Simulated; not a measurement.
Method: DFT PBE, scalar-relativistic, plane waves, PAW. All cells share a 420 eV cutoff and Γ-centred k meshes spaced at most about 0.3 Å⁻¹ (about 0.25 or finer for metals, 2π included). No spin polarisation.

Temperature and zero-point effects are left out.

Question: Order these relaxed structures of MgCd₂TeSe₂ by energy, lowest first, with the energy over the lowest of them.
A.

```cif
data_structure
_symmetry_space_group_name_H-M 'P4/mmm'
_symmetry_Int_Tables_number 123
_cell_length_a 3.9619
_cell_length_b 3.9619
_cell_length_c 12.2931
_cell_angle_alpha 90.000
_cell_angle_beta 90.000
_cell_angle_gamma 90.000
_cell_volume 192.96
loop_
_atom_site_label
_atom_site_type_symbol
_atom_site_symmetry_multiplicity
_atom_site_Wyckoff_symbol
_atom_site_fract_x
_atom_site_fract_y
_atom_site_fract_z
_atom_site_occupancy
Mg1 Mg 1 d 0.50000 0.50000 0.50000 1
Cd1 Cd 2 g 0.00000 0.00000 0.24752 1
Te1 Te 1 a 0.00000 0.00000 0.00000 1
Se1 Se 1 c 0.50000 0.50000 0.00000 1
Se2 Se 1 b 0.00000 0.00000 0.50000 1
```

B.

```cif
data_structure
_symmetry_space_group_name_H-M 'P-3m1'
_symmetry_Int_Tables_number 164
_cell_length_a 4.0858
_cell_length_b 4.0858
_cell_length_c 10.1396
_cell_angle_alpha 90.000
_cell_angle_beta 90.000
_cell_angle_gamma 120.000
_cell_volume 146.59
loop_
_atom_site_label
_atom_site_type_symbol
_atom_site_symmetry_multiplicity
_atom_site_Wyckoff_symbol
_atom_site_fract_x
_atom_site_fract_y
_atom_site_fract_z
_atom_site_occupancy
Mg1 Mg 1 b 0.00000 0.00000 0.50000 1
Cd1 Cd 2 d 0.66667 0.33333 0.81425 1
Te1 Te 1 a 0.00000 0.00000 0.00000 1
Se1 Se 2 d 0.66667 0.33333 0.34926 1
```

C.

```cif
data_structure
_symmetry_space_group_name_H-M 'P4/mmm'
_symmetry_Int_Tables_number 123
_cell_length_a 5.6577
_cell_length_b 5.6577
_cell_length_c 5.6721
_cell_angle_alpha 90.000
_cell_angle_beta 90.000
_cell_angle_gamma 90.000
_cell_volume 181.56
loop_
_atom_site_label
_atom_site_type_symbol
_atom_site_symmetry_multiplicity
_atom_site_Wyckoff_symbol
_atom_site_fract_x
_atom_site_fract_y
_atom_site_fract_z
_atom_site_occupancy
Mg1 Mg 1 d 0.50000 0.50000 0.50000 1
Cd1 Cd 2 g 0.00000 0.00000 0.25731 1
Te1 Te 1 c 0.50000 0.50000 0.00000 1
Se1 Se 2 f 0.00000 0.50000 0.00000 1
```

D.

```cif
data_structure
_symmetry_space_group_name_H-M 'P-3m1'
_symmetry_Int_Tables_number 164
_cell_length_a 4.1933
_cell_length_b 4.1933
_cell_length_c 11.9075
_cell_angle_alpha 90.000
_cell_angle_beta 90.000
_cell_angle_gamma 120.000
_cell_volume 181.33
loop_
_atom_site_label
_atom_site_type_symbol
_atom_site_symmetry_multiplicity
_atom_site_Wyckoff_symbol
_atom_site_fract_x
_atom_site_fract_y
_atom_site_fract_z
_atom_site_occupancy
Mg1 Mg 1 b 0.00000 0.00000 0.50000 1
Cd1 Cd 2 d 0.33333 0.66667 0.83102 1
Te1 Te 1 a 0.00000 0.00000 0.00000 1
Se1 Se 2 c 0.00000 0.00000 0.70455 1
```

Answer: B (0 meV/atom), D (345 meV/atom), A (576 meV/atom), C (624 meV/atom). Forms: B P-3m1; D P-3m1; A P4/mmm; C P4/mmm. Counting Se or Te atoms around Cd and Mg (for each partner element, those within 1.25 times its shortest distance or 1.15 times the sum of covalent radii, where it is the nearest in units of that sum or under 1.3; the shortest distance is added where it is long for a bond): B has Mg 6, Cd 6; D has Mg 2, Cd 6; A has Mg 4, Cd 2; C has Mg 2, Cd 4 from 3.2 Å. All come from invented guesses.

Spin–orbit coupling, which can matter for Te, is left out. Cells relaxed within their symmetry can be saddle points. Some structure types and database cells were kept out of the candidates from the start, so a known form may be missing.
